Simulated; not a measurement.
## ScAl3N3 under compression: one row to predict

It was reached by relaxing an invented guess, and it needn't be the stable form of this composition.

Level of theory: DFT PBE, scalar-relativistic, plane waves, PAW. Plane waves to 420 eV, an 8×8×8 mesh through Γ for the 7-atom cell and 0.10 eV Gaussian smearing; no spin polarisation.

```
Sc Al N
1.0
     4.43850    0.00000    0.00000
     0.14232    4.66574    0.00000
     2.16499    2.20757    4.39999
Sc Al N
1 3 3
Direct
  0.14703 0.41023 0.59078
  0.37674 0.13927 0.12156
  0.60776 0.89453 0.60782
  0.87557 0.67714 0.09823
  0.73453 0.03045 0.84604
  0.99057 0.80874 0.34440
  0.25340 0.52526 0.89118
```

The cell was set to several volumes, with shape and atoms relaxed at each where symmetry leaves them free. Pressure is positive in compression, and energies count from the lowest row. No row has a gap on its mesh.

```csv
row,V (Å³/atom),P (GPa),ΔE (meV/atom)
1,11.455,18.85,82.5
2,11.845,13.03,43.9
3,12.236,?,?
4,12.626,3.69,4.3
5,13.017,0.00,0.0
6,13.407,-3.17,4.0
7,13.798,-5.83,15.2
8,14.319,-8.56,38.9
```

Task: Find B = −V·ΔP/ΔV from rows 4 and 6 and from rows 1 and 2, and from the two its slope B′ and its value B0 at zero pressure.

Result: Rows 4 and 6 give −(12.626 + 13.407)/2 × (-3.17 − (3.69))/(13.407 − 12.626) = 114.3 GPa at a mean pressure of 0.26 GPa. Rows 1 and 2 give −(11.455 + 11.845)/2 × (13.03 − (18.85))/(11.845 − 11.455) = 173.9 GPa at a mean pressure of 15.94 GPa. So B′ = (173.9 − 114.3)/(15.94 − (0.26)) = 3.80 and B0 = 114.3 − 3.80 × (0.26) = 113.3 GPa. A third-order Birch–Murnaghan fit to all the energies gives B0 = 112.9 GPa and B′ = 4.3.

Task: Estimate the pressure and energy of row 3.

Result: From row 5, V0 = 13.017 × (1 + (0.00)/113.3) = 13.017 Å³/atom. Murnaghan's form P = (B0/B′)·[(V0/V)^B′ − 1] gives (113.3/3.80) × [(13.017/12.236)^3.80 − 1] = 7.90 GPa; the computed pressure is 8.01 GPa, so the estimate is off by -0.11 GPa. The work of compression from row 4, with the mean of the two pressures, gives ΔE = 4.3 + (7.90 + 3.69)/2 × (12.626 − 12.236)/160.2 × 1000 = 18.4 meV/atom (1 eV/Å³ = 160.2 GPa); the computed value is 18.4 meV/atom.

All volumes keep the k mesh of the relaxed cell. A later test with randomly moved atoms came back to the same energy, though modes that don't fit the test's cell weren't probed.

Resistance to compression rises steadily as the cell shrinks, across every row, because short-range repulsion between overlapping electron shells grows faster than the bonding attraction. The bulk modulus of about 113 GPa is well below those of the binary nitrides AlN and ScN. Electron counting suggests why: three nitride ions can't take up all the valence electrons of one Sc and three Al, so the surplus probably occupies metal-metal states, which are more compressible than the polar metal-nitrogen bonds. The missing gap fits this picture, though no density of states or charge analysis tests it.

The prediction for row 3 is an interpolation and supports a smooth equation of state, not its reach to higher pressure. B′ normally falls under compression, so a slope averaged up to row 1 lies below the zero-pressure value, which explains the slightly low pressure. The exact match in energy is partly a cancellation, since the straight-line mean overestimates the work along a convex curve. Nothing here shows whether the compound would resist decomposition into AlN and metal-rich phases.

Time and hardware: 9 of the runs behind this (inputs of 7 atoms; 1 unconverged or failed) lasted 2.8 to 8.5 min of wall time each (median 6.6 min), on one thread of Arm Neoverse V1. Of these: PBE cell relaxation, 5.5 min; PBE fixed-volume relaxation (7 runs), 5.4 to 8.5 min each. Launch command: `dft run input.yaml --threads 1 --pin off --max-ram 2560MiB --backend cpu --events-out ev --progress --plain --runs-dir out`. Each time covers all that its run computed. The hosts were shared, and the program was a development build.
